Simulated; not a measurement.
Computed with DFT PBE, scalar-relativistic, plane waves, PAW. Settings: cutoff 420 eV, Γ-centred meshes spaced at most about 0.3 Å⁻¹, and about 0.25 Å⁻¹ or finer for metals (2π included), Gaussian smearing. No spin polarisation.

These are static total energies at zero pressure.

Task: Order these relaxed structures of In4Ru by energy, lowest first, with the energy over the lowest of them.
A.

```
In Ru
1.0
     0.00000    4.03143    4.03143
     4.03143    0.00000    4.03143
     4.03143    4.03143    0.00000
In Ru
4 1
Direct
  0.62543 0.12486 0.12486
  0.12486 0.62543 0.12486
  0.12486 0.12486 0.62543
  0.12486 0.12486 0.12486
  0.75000 0.75000 0.75000
```

B.

```
In Ru
1.0
    -1.61609    1.61609   11.05954
     1.61609   -1.61609   11.05954
     1.61609    1.61609  -11.05954
In Ru
4 1
Direct
  0.18900 0.18900 0.00000
  0.81100 0.81100 0.00000
  0.42706 0.42706 0.00000
  0.57294 0.57294 0.00000
  0.00000 0.00000 0.00000
```

Result: B (0 meV/atom), A (664 meV/atom). Forms: B I4/mmm; A F-43m. Counting all near atoms (those within 1.25 times the shortest distance at each site; a plus sign parts nearer from farther groups; a slash parts the counts of unlike sites): B has In 12/4+9, Ru 8+4; A has In 6+3, Ru 12. Both come from invented guesses. The lowest form computed isn't among them: it has space group Im-3m (No. 229), 24.7 Å³/atom and lies 94 meV/atom below the best shown. Even the lowest of the cells shown lies +0.07 eV/atom against the elements.

Cells relaxed within their symmetry can be saddle points. Some structure types and database cells were kept out of the candidates from the start, so a known form may be missing.
